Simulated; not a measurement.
All numbers below come from an electronic-structure code, DFT PBE, scalar-relativistic, plane waves, PAW. All cells share a 420 eV cutoff and Γ-centred k meshes spaced at most about 0.3 Å⁻¹ (about 0.25 or finer for metals, 2π included). No spin polarisation in the final relaxations.

All energies are static (0 K, no zero-point motion).

Compare these two cells of La4TaRh, each relaxed at this level.

A.

```xyz
6
Lattice="6.1215 0.0000 0.0000 0.0000 6.1215 0.0000 0.0000 0.0000 6.1215" Properties=species:S:1:pos:R:3 pbc="T T T"
La    1.5288    1.5288    1.5288
La    4.5927    4.5927    1.5288
La    4.5927    1.5288    4.5927
La    1.5288    4.5927    4.5927
Ta    0.0000    0.0000    0.0000
Rh    3.0607    3.0607    3.0607
```

B.

```xyz
6
Lattice="3.6579 -4.2660 0.0000 3.6579 4.2660 0.0000 0.0000 0.0000 5.8692" Properties=species:S:1:pos:R:3 pbc="T T T"
La    3.6579    1.4985    0.0000
La    3.6579   -1.4985    0.0000
La    1.8290   -2.1330    2.9346
La    1.8290    2.1330    2.9346
Ta    0.0000    0.0000    0.0000
Rh    3.6579    0.0000    2.9346
```

**Question.** Which form is favoured at zero pressure, and by what margin per atom?

**Answer.** B is lower, by 216 meV/atom. A has space group P-43m (No. 215), 38.2 Å³/atom and no gap on its mesh; B has space group Cmmm (No. 65), 30.5 Å³/atom and no gap. Counting all near atoms (those within 1.25 times the shortest distance at each site; a plus sign parts nearer from farther groups; a slash parts the counts of unlike sites), A has La 2, Ta 4, Rh 4 and B has La 2/4, Ta 2, Rh 4+4. The denser one is the lower, and pressure would at first widen the difference. Even the lower one lies +0.33 eV/atom against the reference forms of the elements (uncorrected), so neither is stable at this level. Both come from invented guesses. A third cell relaxed alike, in P6/mmm, lies 37 meV/atom below the lower of the two.

These runs have no spin–orbit coupling, which can matter for Ta. Cells relaxed within their symmetry can be saddle points.

Cost: 3 of the runs behind this (PBE cell relaxation; inputs of 6 atoms) took 34 s to 1.8 min of wall time each, on one thread of Intel Xeon 6975P-C (Granite Rapids). Launch command: `dft run input.yaml --threads 1 --pin off --max-ram 2560MiB --backend cpu --events-out ev --progress --plain --runs-dir out`. The hosts were shared, and the program was a development build.
